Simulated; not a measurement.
**Cs, hcp: geometry optimisation**

All numbers below come from DFT, r2SCAN, plane waves (500 eV) with PAW, scalar-relativistic. (PAW data from PBE, frozen cores regenerated.)

k-point mesh 7×7×4, Fermi-Dirac smearing 0.1 eV, no spin polarisation. Cell and atoms relax.

Starting structure:

```xyz
2
Lattice="5.3855 0.0000 0.0000 -2.6927 4.6640 0.0000 0.0000 0.0000 8.7945" Properties=species:S:1:pos:R:3 pbc="T T T"
Cs    0.0000    3.1093    2.1986
Cs    2.6927    1.5547    6.5959
```

Task: What cell does the relaxation end in?

Result: P6_3/mmc with a = 5.584 Å, c = 9.193 Å (c/a = 1.646); 124.10 Å³ per atom against 110.45 at the start (12.4 %).

Task: How much energy does the relaxation gain?

Result: 10.0 meV per atom.

The r2SCAN relaxation behind this (2 atoms in its input) needed 91 s of wall time on one thread of Intel Xeon Platinum 8259CL (Skylake/Cascade Lake). The host was shared with other jobs. The program was a development build.
